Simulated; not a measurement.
Method: DFT PBE, scalar-relativistic, plane waves, PAW. All cells share a 420 eV cutoff and Γ-centred k meshes spaced at most about 0.3 Å⁻¹ (about 0.25 or finer for metals, 2π included). Collinear spin in cells that started with moments and kept them past the coarse steps, no spin elsewhere.

Each of these unrelaxed guesses is relaxed in cell and atoms within its symmetry. A guess keeps its type if space group and coordination stay and the shape of the cell changes little (axis ratios within about 15 %, angles within 6°); the volume may change.

1. LaLu3O6

```
CELL_PARAMETERS angstrom
3.86699 0.00000 0.00000
0.00000 6.02187 0.00000
0.00000 0.00000 6.69781
ATOMIC_POSITIONS crystal
La 0.50000 0.75000 0.83333
Lu 0.50000 0.25000 0.16667
Lu 0.00000 0.25000 0.66667
Lu 0.00000 0.75000 0.33333
O 0.12500 0.00000 0.12500
O 0.62500 0.00000 0.62500
O 0.62500 0.00000 0.37500
O 0.12500 0.00000 0.87500
O 0.75000 0.00000 0.00000
O 0.25000 0.00000 0.50000
```

2. Te2O

```
CELL_PARAMETERS angstrom
4.83382 0.00000 0.00000
0.00000 4.83382 0.00000
0.00000 0.00000 3.18745
ATOMIC_POSITIONS crystal
Te 0.50000 0.00000 0.50000
Te 0.00000 0.50000 0.50000
O 0.00000 0.00000 0.00000
```

3. TiInS3 (collinear spin from parallel moments)

```
CELL_PARAMETERS angstrom
4.58196 0.00000 0.00000
0.00000 4.58196 0.00000
0.00000 0.00000 4.58196
ATOMIC_POSITIONS crystal
Ti 0.00000 0.00000 0.00000
In 0.50000 0.50000 0.50000
S 0.00000 0.50000 0.50000
S 0.50000 0.50000 0.00000
S 0.50000 0.00000 0.50000
```

Question: Which guesses survive the relaxation?

Answer: Guesses 2 and 3 keep their type. Symmetry leaves only the cell edge free in guess 3, so these can't change.

| guess | kept | start group | end group | V start (Å³/atom) | V end | b/a and c/a, end over start | nearest neighbours start | nearest neighbours end |
| --- | --- | --- | --- | --- | --- | --- | --- | --- |
| 1 | no | P1 | Pm | 15.6 | 15.5 | - | La 3, Lu 3, O 2 | La 4, Lu 4/6, O 2/3/4 |
| 2 | yes | P4/mmm | P4/mmm | 24.8 | 20.9 | 1.00, 1.00 | O 10, Te 6 | O 10, Te 6 |
| 3 | yes | Pm-3m | Pm-3m | 19.2 | 24.2 | 1.00, 1.00 | In 6, S 2, Ti 12 | In 6, S 2, Ti 12 |

Neighbours count within 15 % of an atom's shortest distance; end groups are read at 0.02 Å (0.05 Å in metals).

These runs have no spin–orbit coupling, which can matter for Te. Another magnetic order may lie lower. Cells relaxed within their symmetry can be saddle points.

In counts of neighbours, a slash parts the counts of unlike sites.

Cost: 3 of the runs behind this (PBE cell relaxation; inputs of 3 to 10 atoms) took 1.8 to 6.9 min of wall time each, on 1 to 4 threads of Intel Xeon at 2.5 GHz (Skylake/Cascade Lake). Launch command of the longest: `dft run input.yaml --threads 4 --pin off --max-ram 8192MiB --backend cpu --events-out ev --progress --plain --runs-dir out`. The hosts were shared, so the times are rough. The program was a development build.
